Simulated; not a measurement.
The calculation used DFT PBE, scalar-relativistic, plane waves, PAW. All cells share a 420 eV cutoff and Γ-centred k meshes spaced at most about 0.3 Å⁻¹ (about 0.25 or finer for metals, 2π included). No spin polarisation.

Formation energies are uncorrected and refer to the elements' standard structures at the same level. The references include crystalline Hg.

These are static total energies at zero pressure. No dispersion correction is applied, so the spacing and binding between layers, chains or molecules are poorly described (SiHg Cmcm). These runs have no spin–orbit coupling, which can matter for Hg.

Other known phases may be missing.

Question: Which compounds of Si and Hg are stable? The compositions tried were Si4Hg, Si3Hg, SiHg, SiHg2.

Answer: Not one of these. All lie above the elements, the nearest, SiHg, by 0.232 eV/atom.
